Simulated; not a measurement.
A crystal relaxed with r2SCAN+rVV10 in a PAW code has space group P-3m1 (No. 164) and a = 3.598 Å, c = 6.146 Å.

```
atom  site       x       y       z
  Xx    1a  0.0000  0.0000  0.0000
  Se    2d  0.3333  0.6667  0.2424
```

With r2SCAN the valence top lies at Γ–M (0.30 of the way from Γ) and the conduction bottom at L–M (0.30 of the way from L), 0.09 eV higher; the smallest vertical gap, at L–M (0.30 of the way from L), is 0.77 eV. HSE06 gives an indirect gap of 0.41 eV, from Γ–M (0.30 of the way from Γ) to L–M (0.30 of the way from L); the least direct gap is 1.14 eV at L–M (0.30 of the way from L). Meshes: r2SCAN 12×12×4, HSE06 6×6×4.

Question: Which element is Xx?
A. Pb
B. Ge
C. Sn
D. Si

Answer: B. Xx is Ge: GeSe2 in the CdI2-type structure. Ge is surrounded by 6 Se at 2.56 Å; Se is surrounded by 3 Ge at 2.56 Å.

The calculation is spin-unpolarised, and the structure need not be a phase that has been made.

The runs are scalar-relativistic, without spin-orbit coupling.

Where an edge lies off the special points, it is a point of the mesh or the k point where a search put PBE's edge or least direct gap, reused for the other functionals, whose own edges may lie a little apart.

The meshes of the hybrids are coarse, so their gaps aren't converged to the digits shown.

Cost: 6 timed runs behind this (inputs of 3 atoms) took 7.3 s to 3.7 min of wall time each (median 34 s), on 2 threads of Arm Neoverse N1. Among them: PBE band structure, 9.4 s; r2SCAN single point, 20 s; r2SCAN+rVV10 relaxation, 2.1 min; HSE06 single point, 3.7 min. The times give a sense of scale, and aren't a controlled comparison. The hosts were shared, and the program was a development build.
